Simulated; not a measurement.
CdS with arsenic replacing S: Gradients around a point defect

Defect: arsenic replacing S, cell charge -1, 54 atoms; a supercell of CdS (zinc blende type, F-43m) built from an entry of the Crystallography Open Database (COD), with the ions relaxed around the defect (PBE).

Space group F-43m (No. 216); a = 17.4990 Å.

```csv
site,Wyckoff,site symmetry,x,y,z
Cd1,16e,.3m,0.4169,0.0831,0.4169
Cd3,24g,2.mm,0.7500,0.0834,0.7500
Cd5,48h,..m,0.7491,0.9165,0.5835
Cd14,4d,-43m,0.7500,0.7500,0.7500
Cd18,16e,.3m,0.0834,0.5834,0.9166
As,4a,-43m,0.5000,0.0000,0.5000
S29,48h,..m,0.6680,0.0003,0.6680
S32,16e,.3m,0.8334,0.8334,0.6666
S36,16e,.3m,0.1667,0.6667,0.8333
S42,24f,2.mm,0.0000,0.6669,0.0000
```

One atom of each set is listed; the run and its k-mesh use a cell of 54 atoms with edges of 12.37, 12.37, 12.37 Å.

Computed with an electronic-structure code: DFT, r2SCAN, plane waves and PAW, scalar-relativistic, 500 eV cutoff, Γ-centred 2×2×2 k-points, Fermi–Dirac smearing 0.01 eV, cell charge -1.

C_Q = eQV_zz/h, which is 24.18 MHz for Q = 1 b and V_zz = 10²¹ V/m²; η = (V_xx − V_yy)/V_zz.

Moments used: Q(75As) = 311.0 mb; Q(33S) = -69.40 mb. A dash for C_Q marks nuclei without such a moment.

**Question.** List the sites by distance from the defect with their parameters.

**Answer.** The run is not spin-polarised.

```json
{"site": "As", "atoms alike": "1", "distance (Å)": "0.00", "V_zz (10²¹ V/m²)": "0.00", "η": "–", "C_Q (MHz)": "0"}
{"site": "Cd1", "atoms alike": "4", "distance (Å)": "2.52", "V_zz (10²¹ V/m²)": "-8.52", "η": "0.00", "C_Q (MHz)": "–"}
{"site": "S29", "atoms alike": "12", "distance (Å)": "4.16", "V_zz (10²¹ V/m²)": "-1.80", "η": "0.07", "C_Q (MHz)": "3.01"}
{"site": "Cd5", "atoms alike": "12", "distance (Å)": "4.82", "V_zz (10²¹ V/m²)": "-1.34", "η": "0.41", "C_Q (MHz)": "–"}
{"site": "S42", "atoms alike": "6", "distance (Å)": "5.83", "V_zz (10²¹ V/m²)": "-0.24", "η": "0.47", "C_Q (MHz)": "0.399"}
{"site": "Cd3", "atoms alike": "6", "distance (Å)": "6.36", "V_zz (10²¹ V/m²)": "1.55", "η": "0.23", "C_Q (MHz)": "–"}
{"site": "S32", "atoms alike": "4", "distance (Å)": "7.14", "V_zz (10²¹ V/m²)": "0.27", "η": "0.00", "C_Q (MHz)": "-0.453"}
{"site": "Cd14", "atoms alike": "1", "distance (Å)": "7.58", "V_zz (10²¹ V/m²)": "0.00", "η": "–", "C_Q (MHz)": "–"}
```

The nearest sites are listed, then the nearest (where missing) and the farthest of each element: 8 of 10 sites, with |V_zz| up to 0.44 on the others.

In the pure host every site is cubic and has no gradient, so all of these come from the defect and its images.

The impurity has 4 Cd at 2.52 Å.

The defect repeats with the cell of 54 atoms, so it feels its images. Cd3, S32 and Cd14 lie about as near to a second image as to the first, so V_zz and η there (zeros too) aren't those beside a lone defect. The relaxation keeps the site symmetry -43m of the start, so the impurity can't leave its site; a start off the site could end lower. A uniform background compensates the cell's charge. Without spin–orbit coupling (the program notes it for Cd) the gradients can shift by some per cent, and by up to a factor of two as the program warns. With a gap of 1.0 eV on this mesh, small gradients can still move by 0.1 × 10²¹ V/m² or more as the k-mesh gets denser.

Time and hardware: the run behind this (54 atoms in its input) took 2.2 min of wall time on 4 threads of Arm Neoverse V2, with a peak memory of 6.4 GiB. Launch command: `dft run input.yaml --threads 4 --pin off --max-ram 8192MiB --backend cpu --events-out ev --progress --plain --runs-dir out`. The machine was shared with other jobs. The program was a development build.
